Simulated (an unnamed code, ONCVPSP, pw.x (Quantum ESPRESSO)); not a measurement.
# From atom to crystal: ONCV potential for gold (Au)

```
Element                 : gold
Generator               : ONCVPSP 4.0.1.1 (patched build)
Type                    : optimised norm-conserving Vanderbilt (ONCV)
Functional              : PBEsol
Relativity              : scalar-relativistic
Frozen core             : [Kr] 4d10 4f14
Valence charge          : 19
Reference configuration : 5s2 5p6 5d10 6s1
Partial waves           : 5s+6s: rc 1.75 bohr, ncon 4, nbas 9, qcut 7.9 1/bohr, 2 projectors; 5p: rc 1.45 bohr, ncon 4, nbas 9, qcut 11.7 1/bohr, 2 projectors, debl 1.8 Ha; 5d: rc 1.60 bohr, ncon 4, nbas 7, qcut 6.7 1/bohr, 2 projectors, debl 2.9 Ha
Local potential         : polynomial inside 0.95 bohr (lpopt 1, dvloc0 6 Ha)
Core correction         : Teter function, fcfact 4, rcfact 1.8
```

In the p channel the program set the typed energies aside and used -2.198, 0.250 Ha.

Crystal test: fcc Au in pw.x 7.5, no spin, 14³ k-points, Fermi–Dirac smearing 0.01 Ry, cutoffs 110/440 Ry. The reference is all-electron LAPW (unnamed code) with the same functional, mesh and smearing; V0 and B0 come from Birch–Murnaghan fits to the pressures at five volumes. Errors are pseudo minus all-electron; Δ is the rms difference of the E(V) curves that follow from these fits, minima aligned, over ±6 % about the mean V0. Mesh and smearing are coarse, so the numbers serve the comparison and aren't converged zero-temperature values; the lattice is a test structure that the element need not adopt.

All-electron: a0 = 4.083 Å (V0 = 17.02 Å³/atom), B0 = 175.2 GPa.

Question: How far does the potential miss the all-electron equation of state?

Answer: mean pressure error (GPa): -1.57; a0 (Å): 4.071; a0 error (%): -0.30; B0 error (%): +1.8; Δ (meV/atom): 6.0.

| V (Å³/atom) | P all-electron (GPa) | P pseudo (GPa) |
| --- | --- | --- |
| 16.240 | 9.36 | 7.47 |
| 16.668 | 3.84 | 2.14 |
| 17.095 | -0.81 | -2.35 |
| 17.522 | -4.72 | -6.13 |
| 17.950 | -8.01 | -9.29 |

Question: At the middle volume, how do free energy and pressure move when the wave cutoff is lowered (ecutrho kept at four times it)?

Answer:

| cutoff (Ry) | shift of F (meV/atom) | shift of P (GPa) |
| --- | --- | --- |
| 50 | +3985.5 | -99.78 |
| 66 | +863.4 | -38.33 |
| 88 | +52.8 | -3.87 |

The run at the middle volume (104 k-points, 8 iterations) took about 1.8 min on one core of a shared host (Neoverse-N1, 64 threads, 124 GiB, load 51).
